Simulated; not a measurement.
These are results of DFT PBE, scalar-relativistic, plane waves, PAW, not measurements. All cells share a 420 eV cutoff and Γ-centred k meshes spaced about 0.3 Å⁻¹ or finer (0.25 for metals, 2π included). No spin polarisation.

This relaxed Ta2Al5 cell comes from a structure search over trial cells.

```xyz
7
Lattice="6.8666 0.0000 0.0000 0.0000 2.8470 0.0000 -3.3090 0.0000 6.0883" Properties=species:S:1:pos:R:3 pbc="T T T"
Ta    0.2490    1.4235    1.4583
Ta    3.3086    1.4235    4.6300
Al    4.8635    0.0000    0.3692
Al   -1.3059    0.0000    5.7192
Al    0.8457    0.0000    3.9552
Al    2.7119    0.0000    2.1331
Al   -1.6545    0.0000    3.0442
```

Problem. Is it a true minimum?

Solution. As far as tested, yes. The phonons on a 1×4×1 q mesh of the computed 7-atom cell show no imaginary mode. (Phonon run: 6×12×6 k mesh, Gaussian smearing of 0.10 eV.) After random moves of the atoms it relaxes back. The optical modes at Γ run from 83 to 401 cm⁻¹. Around Ta lie 3 Ta at 2.85–2.96 Å and 10 Al at 2.86–2.94 Å; Al on a site of symmetry m is surrounded by 6 Al at 2.60–2.95 Å and 4 Ta at 2.88–2.91 Å; around Al on a second site of symmetry m lie 6 Al at 2.60–2.85 Å and 4 Ta at 2.92–2.94 Å; Al on a site of symmetry 2/m is surrounded by 6 Al at 2.66–2.85 Å and 4 Ta at 2.86 Å. The phonon run warned that its eigensolver hadn't fully converged.

Spin–orbit coupling, which can matter for Ta, is left out. Phonons of metals hang on the k mesh and the smearing.

Wall time of the runs, where recorded: PBE cell relaxation (7 atoms), 4.7 min on one thread; PBE phonon run, 20 min on 3 threads. They ran on Arm Neoverse N1. Launch command of the longer: `dft run input.yaml --threads 3 --pin off --max-ram 7680MiB --backend cpu --events-out ev --progress --plain --runs-dir out`. This isn't a like-for-like benchmark. The hosts were shared with other jobs. The program was a development build.
